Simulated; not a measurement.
# armchair BAs nanoribbon (N = 6, H edges): bands under strain

Wanted: the relaxed geometry and the bands of the armchair BAs nanoribbon (N = 6, H edges).

Calculated with an electronic-structure code; DFT PBE, plane waves, PAW; relaxation of a wire's period, in the first sound run; inputs show where later runs differ.

### Step 1. The starting structure

The cell holds 16 atoms: 6 B, 6 As and 4 H. Its edges and angles: a = 18.085 Å, b = 7.000 Å, c = 5.880 Å, α = 90.0°, β = 90.0°, γ = 90.0°. Vacuum lies along a and b. The structure's axis is c.

### Step 2. The relaxed wire

Band widths follow the bond lengths, so the wire is relaxed first. The atoms and the third cell vector are free; the box across stays fixed as vacuum. A Fermi-Dirac smearing is set since the result may be a metal. The pressure printed is a third of the stress's trace over the whole box, vacuum included; only the stress along the axis is relaxed.

input.yaml

```yaml
crystal:
  lattice:
    - [18.085, 0.0, 0.0]
    - [0.0, 7.0, 0.0]
    - [0.0, 0.0, 5.88]
  atoms:
    - { symbol: B, position: [0.265360139, 0.5, 0.0] }
    - { symbol: B, position: [0.453074796, 0.5, 0.0] }
    - { symbol: B, position: [0.640789454, 0.5, 0.0] }
    - { symbol: As, position: [0.265360139, 0.5, 0.333333333] }
    - { symbol: As, position: [0.453074796, 0.5, 0.333333333] }
    - { symbol: As, position: [0.640789454, 0.5, 0.333333333] }
    - { symbol: H, position: [0.789716134, 0.5, 0.402210884] }
    - { symbol: H, position: [0.19353055, 0.5, 0.460884354] }
    - { symbol: B, position: [0.359217467, 0.5, 0.5] }
    - { symbol: B, position: [0.546932125, 0.5, 0.5] }
    - { symbol: B, position: [0.734646783, 0.5, 0.5] }
    - { symbol: As, position: [0.359217467, 0.5, 0.833333333] }
    - { symbol: As, position: [0.546932125, 0.5, 0.833333333] }
    - { symbol: As, position: [0.734646783, 0.5, 0.833333333] }
    - { symbol: H, position: [0.210290787, 0.5, 0.902210884] }
    - { symbol: H, position: [0.806476371, 0.5, 0.960884354] }
kpoints:
  mp_grid: { grid: [1, 1, 14] }
scf:
  occupations: { method: fermi_dirac, width: 0.05 }
hamiltonian:
  xc: pbe
relax:
  cell: { fix: [a, b, alpha, beta, gamma] }
  max_steps: 45
  f_tol: 0.03
```

The run is started by

```console
$ dft run input.yaml --threads 4 --pin off --max-ram 16384MiB --backend cpu --events-out ev --progress --plain --runs-dir out
```

Numbers of over 12 decimals in the logs are rounded to 6 here.

The log of the run:

```text
Engine: dft, x86_64-unknown-linux-gnu
Pseudopotentials: kind: paw
Pseudopotential: B, paw, valence charge 3, recommended cutoff 420 eV (normal), B.paw
Pseudopotential: As, paw, valence charge 15, recommended cutoff 420 eV (normal), As.paw
Pseudopotential: H, paw, valence charge 1, recommended cutoff 420 eV (normal), H.paw
Functional definition: PBE
  parameter kappa = 0.804
  parameter beta = 0.066725
  exchange = pbe_x(kappa = kappa, mu = beta*pi^2/3)
  correlation = pbe_c(beta = beta)
Crystal: 16 atoms, lattice volume = 744.379 Å³
Basis set: ecut = 420 eV, 14561 PW (Γ), exchange–correlation on 250×96×80 points (8 copies of the dense FFT grid, shifted against one another)
Bands: 72, of which v1, the nominal top of the filled ones, is band 56 counted from 1 (55 counted from 0)
Symmetry: 4 space group operations
Space group: Pmc21 (ITA 26), of the structure as read, at distance tolerance 9.1e-5 Å
k-points: 8 of 14 (time reversal used)
Non-local potential: B, projectors of the file, l = 0: 2, l = 1: 2, l = 2: 1
Non-local potential: As, projectors of the file, l = 0: 2, l = 1: 2, l = 2: 3, l = 3: 1
Non-local potential: H, projectors of the file, l = 0: 2, l = 1: 1
PAW form: soft (Blöchl's): semilocal exchange-correlation on the pseudo side does not see the compensation charge
PAW one-centre angular grid: B, 110 points (default); XC on 64 Gauss nodes
PAW one-centre angular grid: As, 590 points (default); XC on 64 Gauss nodes
PAW one-centre angular grid: H, 110 points (default); XC on 64 Gauss nodes
Initial density: superposition of atomic densities (neutral atoms: chi_scale 0, normalization atom), corrected by the library's trained network
Initial wavefunctions: pseudopotential atomic-orbital guess
Functional: x = pbe(κ = 0.804, μ = 0.219515), c = pbe(β = 0.066725)
SCF iter   1: F=—  HF=-30130.437664 eV  |F-HF|=—  |Δ(HF+E_count)|=         —  Δρ=1.69e-3  dr2=5.26e-2  ethr=1.77e-3  ⟨swp⟩=6.5  Hψ=2346  notcnv=0  defer=16
preconditioner: auto → Resta (q_TF=auto, 1.990 Å⁻¹)  ε∞=2.1  [insulator: Δε(μ)=1.059 eV  Ē_g=9.524 eV  σ=0.050 eV  W_gap=1.00  n_scr=96 (ndim 8)  ℏωp=9.8 eV  f_vac=0.618  D(μ)=0.00/eV (n_scr^D=0)  ε∞_Penn≈2.1  vacuum switching on, ρ_ref=6.6e-3 e/Å³]
SCF iter   2: F=—  HF=-30130.454428 eV  |F-HF|=—  |Δ(HF+E_count)|=   1.68e-2  Δρ=8.95e-4  dr2=1.56e-2  ethr=4.70e-5  ⟨swp⟩=3.0  Hψ=866  notcnv=0  defer=74
SCF iter   3: F=—  HF=-30130.457947 eV  |F-HF|=—  |Δ(HF+E_count)|=   3.52e-3  Δρ=4.85e-4  dr2=5.22e-3  ethr=1.39e-5  ⟨swp⟩=2.1  Hψ=711  notcnv=0  defer=74
SCF iter   4: F=—  HF=-30130.459355 eV  |F-HF|=—  |Δ(HF+E_count)|=   1.41e-3  Δρ=1.55e-4  dr2=3.69e-4  ethr=4.66e-6  ⟨swp⟩=2.0  Hψ=649  notcnv=0  defer=74
SCF iter   5: F=—  HF=-30130.459640 eV  |F-HF|=—  |Δ(HF+E_count)|=   2.84e-4  Δρ=5.21e-5  dr2=2.75e-5  ethr=3.30e-7  ⟨swp⟩=2.0  Hψ=686  notcnv=0  defer=74
SCF iter   6: F=—  HF=-30130.459585 eV  |F-HF|=—  |Δ(HF+E_count)|=   5.48e-5  Δρ=2.06e-5  dr2=4.38e-6  ethr=2.45e-8  ⟨swp⟩=2.0  Hψ=781  notcnv=0  defer=74
SCF iter   7: F=—  HF=-30130.459597 eV  |F-HF|=—  |Δ(HF+E_count)|=   1.18e-5  Δρ=7.17e-6  dr2=4.07e-7  ethr=3.91e-9  ⟨swp⟩=2.0  Hψ=692  notcnv=0  defer=74
SCF iter   8: F=-30130.459599 eV  HF=-30130.459599 eV  |F-HF|=2.76e-8  |Δ(HF+E_count)|=   2.03e-6  Δρ=2.07e-6  dr2=3.74e-8  ethr=8.93e-11  ⟨swp⟩=5.0  Hψ=1827  notcnv=0
SCF 1 converged in 8 iterations: F = -30130.459599 eV  dr2 = 3.74e-8
  greatest PAW one-centre occupation: 0.999 electrons in one spin orbital (limit 2), on the As atom at site 12 (counted from 0), in its partial waves of l = 2
relax step   1: F+E_penalty+E_count = -30130.45959867 eV  Δ(F+E_penalty+E_count) = +0.000e0 eV  max|allowed force component| = 1.078e0 eV/Å  Δτ_max = 0.0000 Å  P = -0.196 GPa  Ω = 744.379 Å³  fix = [a, b, alpha, beta, gamma]  reactions: a -0.392, b +0.364 GPa  (8 SCF iters, dr2 threshold 1.00e-7 eV, accepted)
Crystal: 16 atoms, lattice volume = 746.947 Å³
Basis set: ecut = 420 eV, 14593 PW (Γ), exchange–correlation on 250×96×80 points (8 copies of the dense FFT grid, shifted against one another)
Initial density: handed on by an earlier stage of this run
Initial wavefunctions: those handed on with the density
iter 1 solved again at ethr=8.36e-5 eV; its pass at ethr=3.10e-3 eV (dr2=9.36e-2 eV) is discarded
SCF iter   1: F=—  HF=-30130.628323 eV  |F-HF|=—  |Δ(HF+E_count)|=         —  Δρ=4.81e-3  dr2=9.63e-2  ethr=8.36e-5  ⟨swp⟩=4.5  Hψ=2512  notcnv=0
preconditioner: auto → Resta (q_TF=auto, 1.989 Å⁻¹)  ε∞=2.0  [insulator: Δε(μ)=1.036 eV  Ē_g=9.610 eV  σ=0.050 eV  W_gap=1.00  n_scr=96 (ndim 8)  ℏωp=9.8 eV  f_vac=0.615  D(μ)=0.00/eV (n_scr^D=0)  ε∞_Penn≈2.0  vacuum switching on, ρ_ref=6.7e-3 e/Å³]
SCF iter   2: F=—  HF=-30130.614365 eV  |F-HF|=—  |Δ(HF+E_count)|=   1.40e-2  Δρ=2.39e-3  dr2=2.25e-2  ethr=8.36e-5  ⟨swp⟩=2.1  Hψ=717  notcnv=0  defer=5
SCF iter   3: F=—  HF=-30130.613104 eV  |F-HF|=—  |Δ(HF+E_count)|=   1.26e-3  Δρ=4.30e-4  dr2=3.66e-3  ethr=2.01e-5  ⟨swp⟩=2.1  Hψ=876  notcnv=0  defer=5
SCF iter   4: F=—  HF=-30130.612340 eV  |F-HF|=—  |Δ(HF+E_count)|=   7.64e-4  Δρ=1.29e-4  dr2=1.29e-4  ethr=3.27e-6  ⟨swp⟩=2.0  Hψ=707  notcnv=0  defer=5
SCF iter   5: F=—  HF=-30130.612278 eV  |F-HF|=—  |Δ(HF+E_count)|=   6.24e-5  Δρ=5.60e-5  dr2=1.25e-4  ethr=1.15e-7  ⟨swp⟩=2.0  Hψ=775  notcnv=0  defer=6
SCF iter   6: F=—  HF=-30130.612258 eV  |F-HF|=—  |Δ(HF+E_count)|=   2.02e-5  Δρ=1.50e-5  dr2=3.05e-6  ethr=1.11e-7  ⟨swp⟩=2.0  Hψ=652  notcnv=0  defer=6
SCF iter   7: F=-30130.612258 eV  HF=-30130.612258 eV  |F-HF|=1.36e-7  |Δ(HF+E_count)|=   1.33e-7  Δρ=6.64e-6  dr2=2.96e-7  ethr=1.43e-9  ⟨swp⟩=5.0  Hψ=1774  notcnv=0
SCF 2 converged in 7 iterations: F = -30130.612258 eV  dr2 = 2.96e-7
  greatest PAW one-centre occupation: 0.999 electrons in one spin orbital (limit 2), on the As atom at site 13 (counted from 0), in its partial waves of l = 2
relax step   2: F+E_penalty+E_count = -30130.61225790 eV  Δ(F+E_penalty+E_count) = -1.527e-1 eV  max|allowed force component| = 4.604e-1 eV/Å  Δτ_max = 0.1144 Å  P = +0.014 GPa  Ω = 746.947 Å³  energy of the carried Pulay correction = -5.338e-4 eV  fix = [a, b, alpha, beta, gamma]  reactions: a +0.077, b +0.355 GPa  (7 SCF iters, dr2 threshold 1.60e-6 eV, accepted)
Crystal: 16 atoms, lattice volume = 744.571 Å³
iter 1 solved again at ethr=9.27e-6 eV; its pass at ethr=3.10e-3 eV (dr2=1.04e-2 eV) is discarded
SCF iter   1: F=—  HF=-30130.637986 eV  |F-HF|=—  |Δ(HF+E_count)|=         —  Δρ=1.42e-3  dr2=1.18e-2  ethr=9.27e-6  ⟨swp⟩=3.8  Hψ=2149  notcnv=0
preconditioner: auto → Resta (q_TF=auto, 1.990 Å⁻¹)  ε∞=2.0  [insulator: Δε(μ)=1.041 eV  Ē_g=9.621 eV  σ=0.050 eV  W_gap=1.00  n_scr=96 (ndim 8)  ℏωp=9.8 eV  f_vac=0.613  D(μ)=0.00/eV (n_scr^D=0)  ε∞_Penn≈2.0  vacuum switching on, ρ_ref=6.7e-3 e/Å³]
SCF iter   2: F=—  HF=-30130.635349 eV  |F-HF|=—  |Δ(HF+E_count)|=   2.64e-3  Δρ=6.73e-4  dr2=1.83e-3  ethr=9.27e-6  ⟨swp⟩=2.0  Hψ=732  notcnv=0
SCF iter   3: F=—  HF=-30130.635120 eV  |F-HF|=—  |Δ(HF+E_count)|=   2.29e-4  Δρ=1.73e-4  dr2=2.76e-4  ethr=1.63e-6  ⟨swp⟩=2.0  Hψ=710  notcnv=0
SCF iter   4: F=—  HF=-30130.634995 eV  |F-HF|=—  |Δ(HF+E_count)|=   1.25e-4  Δρ=5.68e-5  dr2=6.86e-5  ethr=2.46e-7  ⟨swp⟩=2.0  Hψ=755  notcnv=0
SCF iter   5: F=—  HF=-30130.634986 eV  |F-HF|=—  |Δ(HF+E_count)|=   8.92e-6  Δρ=2.17e-5  dr2=4.95e-6  ethr=6.13e-8  ⟨swp⟩=2.0  Hψ=663  notcnv=0
SCF iter   6: F=-30130.634986 eV  HF=-30130.634986 eV  |F-HF|=1.35e-8  |Δ(HF+E_count)|=   1.72e-7  Δρ=7.36e-6  dr2=3.72e-7  ethr=1.43e-9  ⟨swp⟩=5.0  Hψ=1783  notcnv=0
SCF 3 converged in 6 iterations: F = -30130.634986 eV  dr2 = 3.72e-7
  greatest PAW one-centre occupation: 0.999 electrons in one spin orbital (limit 2), on the As atom at site 3 (counted from 0), in its partial waves of l = 2
relax step   3: F+E_penalty+E_count = -30130.63498618 eV  Δ(F+E_penalty+E_count) = -2.273e-2 eV  max|allowed force component| = 9.752e-2 eV/Å  Δτ_max = 0.0245 Å  P = +0.092 GPa  Ω = 744.571 Å³  energy of the carried Pulay correction = -4.009e-5 eV  fix = [a, b, alpha, beta, gamma]  reactions: a -0.034, b +0.355 GPa  (6 SCF iters, dr2 threshold 1.60e-6 eV, accepted)
[...]
relax step   4: F+E_penalty+E_count = -30130.63601415 eV  Δ(F+E_penalty+E_count) = -1.028e-3 eV  max|allowed force component| = 6.174e-3 eV/Å  Δτ_max = 0.0060 Å  P = +0.123 GPa  Ω = 744.519 Å³  energy of the carried Pulay correction = -2.925e-5 eV  fix = [a, b, alpha, beta, gamma]  reactions: a +0.010, b +0.354 GPa  (6 SCF iters, dr2 threshold 5.94e-7 eV, accepted)
Initial wavefunctions: pseudopotential atomic-orbital guess (no wavefunctions were taken with the density)
iter 1 solved again at ethr=9.52e-8 eV; its pass at ethr=3.10e-3 eV (dr2=1.07e-4 eV) is discarded
SCF iter   1: F=—  HF=-30130.636145 eV  |F-HF|=—  |Δ(HF+E_count)|=         —  Δρ=3.24e-6  dr2=2.66e-8  ethr=9.52e-8  ⟨swp⟩=3.5  Hψ=3901  notcnv=0
eigensolver tolerance schedule: the retry pair's looser diagonalisation over-reported the residual by 4006.75 of it (diagonalisation noise at 0.14 of the residual, at the tolerance the schedule requests for it); recorded, not acted on — ethr = c·dr2/N_el stays at c = 1.0e-1
preconditioner: auto → Resta (q_TF=auto, 1.990 Å⁻¹)  ε∞=2.0  [insulator: Δε(μ)=1.051 eV  Ē_g=9.622 eV  σ=0.050 eV  W_gap=1.00  n_scr=96 (ndim 8)  ℏωp=9.8 eV  f_vac=0.614  D(μ)=0.00/eV (n_scr^D=0)  ε∞_Penn≈2.0  vacuum switching on, ρ_ref=6.7e-3 e/Å³]
SCF iter   2: F=—  HF=-30130.636061 eV  |F-HF|=—  |Δ(HF+E_count)|=   8.46e-5  Δρ=1.78e-6  dr2=8.97e-9  ethr=2.38e-11  ⟨swp⟩=3.1  Hψ=1230  notcnv=0
SCF iter   3: F=—  HF=-30130.636064 eV  |F-HF|=—  |Δ(HF+E_count)|=   3.36e-6  Δρ=8.25e-7  dr2=2.32e-9  ethr=8.01e-12  ⟨swp⟩=3.0  Hψ=1101  notcnv=0
SCF iter   4: F=—  HF=-30130.636065 eV  |F-HF|=—  |Δ(HF+E_count)|=   5.86e-7  Δρ=1.59e-7  dr2=1.02e-9  ethr=2.07e-12  ⟨swp⟩=3.0  Hψ=842  notcnv=0
SCF iter   5: F=-30130.636065 eV  HF=-30130.636065 eV  |F-HF|=4.16e-8  |Δ(HF+E_count)|=   2.45e-8  Δρ=8.46e-8  dr2=1.26e-10  ethr=1.00e-12  ⟨swp⟩=3.9  Hψ=2031  notcnv=0
SCF 5 converged in 5 iterations: F = -30130.636065 eV  dr2 = 1.26e-10
relax step   5: F+E_penalty+E_count = -30130.63606467 eV  Δ(F+E_penalty+E_count) = -5.052e-5 eV  max|allowed force component| = 6.193e-3 eV/Å  Δτ_max = 0.0000 Å  P = +0.122 GPa  Ω = 744.519 Å³  fix = [a, b, alpha, beta, gamma]  reactions: a +0.009, b +0.354 GPa  stress off target by 3.76e-3 GPa on what of the cell is left free  SCF on the basis re-selected at this cell (its energy is not comparable with the rows above)  (5 SCF iters)
basis re-selected at this cell: Δ(F+E_penalty+E_count) = -5.052e-5 eV, ΔP = -0.000 GPa vs the last step (what re-selecting the basis moved, of the pressure what is left beyond the Pulay correction that the steps carried, after the strain that the cell walked since its last selection, with what the two solves' SCF thresholds leave and, on support functions, any second-order correction that the steps lacked; it is no m [...]
SCF converged after 5 iterations
Free energy (F): -30130.636065 eV
Harris-Foulkes:  -30130.636065 eV  (|F-HF|=4.16e-8)
Internal energy: -30130.636059 eV  (E = F + TS)
E sigma→0 (E₀):  -30130.636062 eV
Entropy (-TS):   -0.000005 eV (-0.000 meV/atom)
Fermi energy:    -0.717328 eV
--- Per-component energies (eV) ---
  E_band       = -2564.692364
  E_kinetic    = 949.014237
  E_local      = -36399.865835  (includes V_loc(G=0)·N_el)
  E_nonlocal   = -3938.650714
  E_hartree    = 18100.169965
  E_xc         = -692.789804
  E_vxc        = -735.739398  (∫ρ·V_xc dr)
  E_paw        = -11493.276211  (= ΣΔE_a)
  E_vpaw       = 1360.215285  (= ΣTr[D̂ρ^β])
  E_aug_tail   = -0.004932  (compensation charges beyond the density's cutoff)
  E_ewald      = 3344.767233
  E_smearing   = -0.000005  (= −TS)
  E_closure    = -0.000000  (closes the sum)
  Σ components = -30130.636065   (vs F -30130.636065, Δ=0.00e0)
--- Forces (eV/Å), atoms counted from 1 ---
  atom   1  B     -0.00474358     0.00000000    -0.00450608
  atom   2  B     -0.00619256     0.00000000    -0.00116905
  atom   3  B     -0.00326602     0.00000000    -0.00201879
  atom   4  As    -0.00311484     0.00000000     0.00309806
  atom   5  As    -0.00032871     0.00000000     0.00323353
  atom   6  As     0.00136411    -0.00000000     0.00184169
  atom   7  H      0.00111957    -0.00000000     0.00050073
  atom   8  H      0.00331465    -0.00000000    -0.00098229
  atom   9  B      0.00326602    -0.00000000    -0.00201879
  atom  10  B      0.00619256    -0.00000000    -0.00116905
  atom  11  B      0.00474358    -0.00000000    -0.00450608
  atom  12  As    -0.00136411     0.00000000     0.00184169
  atom  13  As     0.00032871    -0.00000000     0.00323353
  atom  14  As     0.00311484    -0.00000000     0.00309806
  atom  15  H     -0.00111957     0.00000000     0.00050073
  atom  16  H     -0.00331465     0.00000000    -0.00098229
  max |Σ_I F_I| component: 4.38e-6 eV/Å
--- Stress (GPa, compression-positive) ---
        0.008798      -0.000000       0.000000
       -0.000000       0.354171      -0.000000
        0.000000      -0.000000       0.003756
  P = ⅓ Tr σ = 0.1222 GPa (1.222 kbar)
--- Relaxed structure (4 steps of the walk, 4 accepted, 1 SCFs on fresh bases) ---
  F+E_penalty+E_count = -30130.63606467 eV   max|allowed force component| = 6.193e-3 eV/Å   (the final SCF, on the basis selected at the relaxed cell)
  cell:  # Å, volume = 744.5191 Å³
    - [18.085, 0.0, 0.0]
    - [0.0, 7.0, 0.0]
    - [0.0, 0.0, 5.881110]
  atoms:
    - { symbol: B, position: [0.265729, 0.5, 0.000280793] }
    - { symbol: B, position: [0.452835, 0.5, 0.00289837] }
    - { symbol: B, position: [0.639644, 0.5, 0.00381294] }
    - { symbol: As, position: [0.270513, 0.5, 0.324767] }
    - { symbol: As, position: [0.453396, 0.5, 0.335646] }
    - { symbol: As, position: [0.640613, 0.5, 0.337803] }
    - { symbol: H, position: [0.792250, 0.5, 0.403435] }
    - { symbol: H, position: [0.198931, 0.5, 0.454452] }
    - { symbol: B, position: [0.360356, 0.5, 0.503813] }
    - { symbol: B, position: [0.547165, 0.5, 0.502898] }
    - { symbol: B, position: [0.734271, 0.5, 0.500281] }
    - { symbol: As, position: [0.359387, 0.5, 0.837803] }
    - { symbol: As, position: [0.546604, 0.5, 0.835646] }
    - { symbol: As, position: [0.729487, 0.5, 0.824767] }
    - { symbol: H, position: [0.207750, 0.5, 0.903435] }
    - { symbol: H, position: [0.801069, 0.5, 0.954452] }
```

The job ended after 23 s (4 threads of Intel Xeon Platinum 8559C (Emerald Rapids), shared host; peak memory 1.5 GiB; 84 s of CPU time).

Step by step:

```tsv
step	energy less that of the first step (eV)	largest force component (eV/Å)	pressure (GPa)	volume (Å³)
1	0.0000	1.0779	-0.20	744.38
2	-0.1527	0.4604	0.01	746.95
3	-0.1754	0.0975	0.09	744.57
4	-0.1764	0.0062	0.12	744.52
5*	-0.1765	0.0062	0.12	744.52
```

Relaxation steps marked * repeat the geometry before them on a plane-wave basis chosen anew for their cell, so energy and pressure can jump there.

The run keeps the 4 symmetry operations that it works with, so distortions that break them were not tested.

```tsv
cell as run	before	after	change
c (Å)	5.880	5.881	+0.0 %
```

The atoms that moved most (Å, along periodic axes as changes of fractional coordinates times the final cell, across vacuum about the mean position):

```tsv
atom	dx	dy	dz	length
As14	-0.093	0.000	-0.050	0.106
As4	0.093	0.000	-0.050	0.106
H8	0.098	0.000	-0.038	0.105
H16	-0.098	0.000	-0.038	0.105
H7	0.046	0.000	0.007	0.046
H15	-0.046	0.000	0.007	0.046
B9	0.021	0.000	0.022	0.030
B3	-0.021	0.000	0.022	0.030
```

Numbers from this step:

```yaml
cell_length_along_the_wire: 5.881 Å
```

The cell's length comes to 5.881 Å with spin left out.

### Step 3. Bands of the perfect wire

This step: DFT PBE, plane waves, PAW; bands of a perfect wire.

At the relaxed period the bands are computed along the axis; those that cross an energy going forward count the channels that a perfect wire would open there.

input.yaml

```yaml
crystal:
  lattice:
    - [18.085, 0.0, 0.0]
    - [0.0, 7.0, 0.0]
    - [0.0, 0.0, 5.8811098827]
  atoms:
    - { symbol: B, position: [0.265728743, 0.5, 0.000280793] }
    - { symbol: B, position: [0.452835219, 0.5, 0.002898373] }
    - { symbol: B, position: [0.639644461, 0.5, 0.003812941] }
    - { symbol: As, position: [0.270513144, 0.5, 0.324767298] }
    - { symbol: As, position: [0.453396266, 0.5, 0.335645599] }
    - { symbol: As, position: [0.640612576, 0.5, 0.337802985] }
    - { symbol: H, position: [0.792250356, 0.5, 0.403435008] }
    - { symbol: H, position: [0.198930645, 0.5, 0.454452241] }
    - { symbol: B, position: [0.360355539, 0.5, 0.503812941] }
    - { symbol: B, position: [0.547164781, 0.5, 0.502898373] }
    - { symbol: B, position: [0.734271257, 0.5, 0.500280793] }
    - { symbol: As, position: [0.359387424, 0.5, 0.837802985] }
    - { symbol: As, position: [0.546603734, 0.5, 0.835645599] }
    - { symbol: As, position: [0.729486856, 0.5, 0.824767298] }
    - { symbol: H, position: [0.207749644, 0.5, 0.903435008] }
    - { symbol: H, position: [0.801069355, 0.5, 0.954452241] }
kpoints:
  mp_grid: { grid: [1, 1, 14] }
  band_path: { path: ["Γ", Z], npoints: 90 }
scf:
  occupations: { method: fermi_dirac, width: 0.05 }
hamiltonian:
  xc: pbe
output:
  dos: { e_range: [-5, 4] }
  write_potential: true
  write_density: true
  volumetric_format: npy
```

The log of the run:

```text
[...]
Crystal: 16 atoms, lattice volume = 744.519 Å³
Basis set: ecut = 420 eV, 14561 PW (Γ)
Bands: 72, of which v1, the nominal top of the filled ones, is band 56 counted from 1 (55 counted from 0)
Symmetry: 4 space group operations
[...]
k-points: 8 of 14 (time reversal used)
[...]
SCF iter   1: F=—  HF=-30130.613868 eV  |F-HF|=—  |Δ(HF+E_count)|=         —  Δρ=1.64e-3  dr2=5.45e-2  ethr=1.77e-3  ⟨swp⟩=6.4  Hψ=2346  notcnv=0  defer=20
[...]
SCF iter   8: F=-30130.636083 eV  HF=-30130.636083 eV  |F-HF|=2.09e-8  |Δ(HF+E_count)|=   1.63e-6  Δρ=2.13e-6  dr2=4.53e-8  ethr=8.93e-11  ⟨swp⟩=12.6  Hψ=2477  notcnv=0
SCF 1 converged in 8 iterations: F = -30130.636083 eV  dr2 = 4.53e-8
[...]
NSCF: frozen V_eff on 91 k-points
WARN: The output density's exchange-correlation potential varies sharply where the density is thin. Do not read a vacuum level from v_tot or v_xc, or from such a field of the output density. On a cell that repeats whose density bears no net charge and no dipole along the vacuum's axis use v_es (v_loc + v_h of the components); under efield.dipole_correction with no amplitude use v_es + v_field, which holds any externa [...]
SCF converged after 8 iterations
Free energy (F): -30130.636083 eV
[...]
Internal energy: -30130.636078 eV  (E = F + TS)
E sigma→0 (E₀):  -30130.636081 eV
Entropy (-TS):   -0.000005 eV (-0.000 meV/atom)
Fermi energy:    -0.717279 eV
[...]
--- Band table (eV; the first three rows and the last of 8) ---
  k-point 0: bands = [... 52 lower, -2.9803, -1.8924, -1.7100, -1.2433, -0.1918, 0.2507, 0.4164, 1.9132, ... 12 higher]
  k-point 1: bands = [... 52 lower, -2.9664, -1.9926, -1.7265, -1.3734, -0.0576, 0.3558, 0.4352, 1.9187, ... 12 higher]
  k-point 2: bands = [... 52 lower, -2.9253, -2.2438, -1.7713, -1.6539, 0.2352, 0.3964, 0.7160, 1.8460, ... 12 higher]
  k-point 7: bands = [... 52 lower, -3.1749, -3.1749, -2.3523, -2.3523, 0.7951, 0.7951, 1.6940, 1.6940, ... 12 higher]
```

Wall time 39 s (4 threads); peak memory 3 GiB; 2.5 min of CPU time.

This step gave:

| Item | Value |
| --- | --- |
| band gap | 1.051 eV |

The electronic bands at the labelled points (eV, zero at the Fermi level; v1 is the highest filled band, c1 the lowest empty one):

```tsv
point	v4	v3	v2	v1	c1	c2	c3	c4
Γ	-2.26	-1.18	-0.99	-0.53	0.53	0.97	1.13	2.63
halfway	-2.10	-2.01	-1.42	-1.17	1.14	1.46	2.10	2.29
Z	-2.46	-2.46	-1.64	-1.64	1.51	1.51	2.41	2.41
```

The gap is 1.05 eV, with spin left out.

On this path the gap is direct, 1.05 eV, with the valence top at Γ and the conduction bottom at Γ.

(Continued in part 2 of 3.)

[Logs are printed without paths, hosts, clocks, repeated set-up lines and the standing remarks that a program may print on its own settings, such as how far it seeks lower states.]

[Hosts, paths, dates, database ids (printed as entryN), source tags and the programs' standing remarks are cut or masked in the printed files.]
